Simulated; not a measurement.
Level of theory: DFT PBE, scalar-relativistic, plane waves, PAW, and for the lanthanide a 4f-in-core norm-conserving potential. Cutoff 660 eV, Γ-centred meshes of about 0.25 Å⁻¹ or finer for metals and 0.3 Å⁻¹ for insulators (2π included), Gaussian smearing. No spin polarisation.

These are static total energies at zero pressure.

Two forms of SrPr2C2 were relaxed alike.

1.

```cif
data_structure
_symmetry_space_group_name_H-M 'Immm'
_symmetry_Int_Tables_number 71
_cell_length_a 3.5286
_cell_length_b 5.9680
_cell_length_c 11.9236
_cell_angle_alpha 90.000
_cell_angle_beta 90.000
_cell_angle_gamma 90.000
_cell_volume 251.10
loop_
_atom_site_label
_atom_site_type_symbol
_atom_site_symmetry_multiplicity
_atom_site_Wyckoff_symbol
_atom_site_fract_x
_atom_site_fract_y
_atom_site_fract_z
_atom_site_occupancy
Sr1 Sr 2 a 0.00000 0.00000 0.00000 1
Pr1 Pr 4 j 0.50000 0.00000 0.65833 1
C1 C 4 h 0.50000 0.61492 0.00000 1
```

2.

```cif
data_structure
_symmetry_space_group_name_H-M 'P-3m1'
_symmetry_Int_Tables_number 164
_cell_length_a 4.5154
_cell_length_b 4.5154
_cell_length_c 7.0781
_cell_angle_alpha 90.000
_cell_angle_beta 90.000
_cell_angle_gamma 120.000
_cell_volume 124.98
loop_
_atom_site_label
_atom_site_type_symbol
_atom_site_symmetry_multiplicity
_atom_site_Wyckoff_symbol
_atom_site_fract_x
_atom_site_fract_y
_atom_site_fract_z
_atom_site_occupancy
Sr1 Sr 1 a 0.00000 0.00000 0.00000 1
Pr1 Pr 2 d 0.33333 0.66667 0.63616 1
C1 C 2 c 0.00000 0.00000 0.59703 1
```

**Question.** Which is lower in energy, and by how much?

**Answer.** Cell 1 is lower, by 74 meV/atom. Cell 1 has space group Immm (No. 71), 25.1 Å³/atom and no gap on its mesh; cell 2 has space group P-3m1 (No. 164), 25.0 Å³/atom and no gap. Counting C atoms around Pr and Sr (those within 1.25 times the shortest such distance or 1.15 times the sum of covalent radii, 1.27 where that leaves under three; a plus sign parts nearer from farther groups), cell 1 has Sr 4, Pr 4 and cell 2 has Sr 2, Pr 3+3. Cell 1 and cell 2 both hold C–C pairs. Even the lower one lies +0.10 eV/atom against the reference forms of the elements (uncorrected), so neither is stable at this level. Both come from trial cells of a structure search.

Cells relaxed within their symmetry can be saddle points.

The lanthanide is trivalent by construction, without f bands, f moments or other valences.

Wall-clock times, where recorded: PBE cell relaxation (2 runs, 5 atoms), 2.3 to 5.3 min each on one thread; PBE phonon run, 13 min on 3 threads. They ran on Intel Xeon Platinum 8488C (Sapphire Rapids). Launch command of the longest: `dft run input.yaml --threads 3 --pin off --max-ram 8448MiB --backend cpu --events-out ev --progress --plain --runs-dir out`. The times give a sense of scale, and aren't a controlled comparison. The hosts were shared, so the times are rough. The program was a development build.
